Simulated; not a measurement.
The calculation used DFT PBE, scalar-relativistic, plane waves, PAW. All cells share a 420 eV cutoff and Γ-centred k meshes spaced about 0.3 Å⁻¹ or finer (0.25 for metals, 2π included). No spin polarisation in the final relaxations.

These are static total energies at zero pressure. All come from trial cells, and lower structures may exist.

Problem. Which of these relaxed structures of TiC₃ is the lowest in energy?
1.

```xyz
16
Lattice="4.7293 0.0000 0.0000 0.0000 4.2608 0.0000 0.0000 0.0000 10.5501" Properties=species:S:1:pos:R:3 pbc="T T T"
Ti    3.5470    0.0000    9.5605
Ti    3.5470    2.1304    0.9899
Ti    1.1823    0.0000    0.9896
Ti    1.1823    2.1304    9.5602
C     0.0000    0.7049    5.2751
C     3.5470    1.4255    5.2705
C     2.3646    0.7049    5.2751
C     1.1823    1.4255    5.2796
C     0.0000    3.5559    5.2751
C     3.5470    2.8354    5.2705
C     1.1823    2.8354    5.2796
C     2.3646    3.5559    5.2751
C     3.5470    2.1304    9.5110
C     3.5470    0.0000    1.0389
C     1.1823    2.1304    1.0391
C     1.1823    0.0000    9.5112
```

2.

```xyz
8
Lattice="4.4797 0.0000 0.0000 -2.2398 3.8795 0.0000 0.0000 0.0000 3.7758" Properties=species:S:1:pos:R:3 pbc="T T T"
Ti    0.0000    2.5863    0.0000
Ti    2.2398    1.2932    0.0000
C     2.9915    0.0000    1.8879
C     1.4957    2.5907    1.8879
C    -0.7441    1.2888    1.8879
C     0.7441    1.2888    1.8879
C     1.4882    0.0000    1.8879
C    -1.4957    2.5907    1.8879
```

3.

```xyz
4
Lattice="1.5921 0.9192 4.9666 -1.5921 0.9192 4.9666 0.0000 -1.8384 4.9666" Properties=species:S:1:pos:R:3 pbc="T T T"
Ti    0.0000    0.0000    0.0000
C     0.0000    0.0000    7.4499
C     0.0000    0.0000    8.7553
C     0.0000    0.0000    6.1445
```

Solution. 1. It has space group Pmma (No. 51); the next, 3, with space group R-3m (No. 166), lies 295 meV/atom higher. Counting C atoms around Ti (those within 1.25 times the shortest such distance or 1.15 times the sum of covalent radii; a plus sign parts nearer from farther groups), the lowest has Ti 3+2 and the next has Ti 6. The lowest holds C–C nets (shortest 1.38 Å); the next holds C–C units of three or more atoms (shortest 1.31 Å).

Weakly bound directions are ill-defined at this level, which has no dispersion term (Pmma), and this can change margins and order among such cells. The Pmma cell has imaginary phonons, to 252i cm⁻¹ on its k mesh, which in a cell without a gap can be an artefact. Without a clear test, and held by symmetry: R-3m and P6/mmm. Bands overlap only slightly here, and a semilocal functional can close a small real gap. Some structure types and database cells were kept out of the candidates from the start, so a known form may be missing.

Run times: 6 of the runs behind this (PBE cell relaxation; inputs of 4 to 16 atoms) took 3.6 s to 3.9 min of wall time each (median 17 s), on one thread of AMD EPYC 9R45 (Zen 5). Launch command: `dft run input.yaml --threads 1 --pin off --max-ram 2560MiB --backend cpu --events-out ev --progress --plain --runs-dir out`. The hosts were shared, so the times are rough. The program was a development build.
